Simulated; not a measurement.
Trial structure of Ga₂As, not yet relaxed:

```cif
data_structure
_symmetry_space_group_name_H-M 'Fm-3m'
_symmetry_Int_Tables_number 225
_cell_length_a 5.8228
_cell_length_b 5.8228
_cell_length_c 5.8228
_cell_angle_alpha 90.000
_cell_angle_beta 90.000
_cell_angle_gamma 90.000
_cell_volume 197.42
loop_
_atom_site_label
_atom_site_type_symbol
_atom_site_symmetry_multiplicity
_atom_site_Wyckoff_symbol
_atom_site_fract_x
_atom_site_fract_y
_atom_site_fract_z
_atom_site_occupancy
Ga1 Ga 8 c 0.25000 0.75000 0.75000 1
As1 As 4 a 0.00000 0.00000 0.00000 1
```

The calculation used DFT PBE, scalar-relativistic, plane waves, PAW. Cutoff 420 eV; k points 6×6×6 on the computed 3-atom cell (Γ-centred); Gaussian smearing, width 0.10 eV; no spin polarisation.

Energies over the elements count from the elements' standard structures at the same level, with no fitted energy shifts.

Question: What does a single point on this coarse mesh give?

Answer: The pressure is 30.6 GPa (it wants to expand), the largest force is 0.00 eV/Å (symmetry fixes the atoms), and the energy is +0.59 eV/atom against the elements. The shortest distance is 2.52 Å.

Question: Is it a good guess?

Answer: A rough one: relaxing gains about 0.51 eV/atom (the start's value is from the coarse mesh, so the gain is rough) in 11 ionic steps and ends at +0.09 eV/atom on the finer mesh. The symmetry stays Fm-3m (No. 225). The end has the anti-fluorite type. The volume per atom grows by 41.1 %, from 16.5 to 23.2 Å³. The shortest distance goes from 2.52 Å (Ga–As) to 2.83 Å (Ga–As). Conventional cell: a = 6.532 Å. Ga is surrounded by 4 As at 2.83 Å and 6 Ga at 3.27 Å; As has 8 Ga at 2.83 Å.

The last run used a 12×12×12 mesh for its 3-atom cell and Gaussian smearing of 0.10 eV. An odd number of electrons in the primitive cell allows no gap without spin; a larger cell or a magnetic state could open one. The cell is a metal run without spin; a magnetic state may lie lower. The reference form of As is held partly by dispersion forces, which this level lacks. The relaxation can't lower the symmetry of the start, and the grade says only how near the guess is to its own end. Symmetry constrained the relaxation, so the result can be a saddle point. Another cell of Ga2As relaxed alike, in C2/m, lies 115 meV/atom lower, so this cell isn't the stable form at this level.

Wall time of the runs, where recorded: PBE single point (3 atoms), 0.64 s; PBE cell relaxation (3 runs, 3 to 6 atoms), 5 s to 2.6 min each. They ran on one thread of AMD EPYC 9R45 (Zen 5). Launch command: `dft run input.yaml --threads 1 --pin off --max-ram 2560MiB --backend cpu --events-out ev --progress --plain --runs-dir out`. This isn't a like-for-like benchmark. The hosts were shared, and the program was a development build.
